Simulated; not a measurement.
## HgO: frozen-core PAW against all-electron methods

```xyz
2
Lattice="0.0000 2.6075 2.7257 2.6075 0.0000 2.7257 2.6075 2.6075 0.0000" Properties=species:S:1:pos:R:3 pbc="T T T"
Hg    0.0000    0.0000    0.0000
O     1.3038    1.3038    1.3629
```

Atoms are numbered in the order listed.

The structure comes from a relaxation in the same program, started in the zincblende type. Whether it is a known phase or the ground state wasn't checked. The listed cell was then made from it by scaling, straining or moving an atom.

Spin–orbit coupling is left out, though it moves levels of the heavy atoms by tenths of an eV or more.

Levels of theory: DFT, PBE, PAW with the program's default frozen-core files, scalar-relativistic; DFT, PBE, all-electron PAW with datasets made for the crystal, scalar-relativistic; DFT, PBE, all-electron LAPW, scalar-relativistic.

For PAW: a Γ-centred 13×13×13 k mesh, Fermi–Dirac smearing of 0.08 eV, cutoff 420 eV, no spin polarisation. The crystal-made all-electron datasets (AE datasets) take a cutoff of 340 eV at this cell. LAPW targets a basis error of 0.5 meV/atom. The runs share mesh, smearing and spin set-up. Plane-wave (PAW) pressures include the program's estimate of the Pulay term.

Stress and pressure are positive in compression.

The change that made this cell: z strained by +3 % at fixed volume.

No spin–orbit coupling: at heavy atoms the gradients can be off by tens of per cent for that reason.

In a metal, gradients converge slowly with the k mesh: the values move by tens of per cent from one mesh to another, at times in sign, so only the comparison on one mesh counts.

```tsv
quantity	PAW	AE datasets	LAPW
pressure (GPa)	-0.10	-0.11	-0.12
stress xx (GPa)	0.01	0.00	-0.01
stress zz (GPa)	-0.31	-0.33	-0.33
field gradient Vzz at Hg1 (10²¹ V/m²)	-2.59	-2.56	–
field gradient Vzz at O2 (10²¹ V/m²)	0.54	0.53	–
```

PAW's pressure differs from the LAPW value by +0.02 GPa. Datasets made for the crystal and LAPW share parts of one code, so their agreement isn't an independent check.

Timing: 3 timed runs behind this (inputs of 2 atoms) took 15 s to 2.3 min of wall time each, on one thread (processor not recorded). The program was a development build.
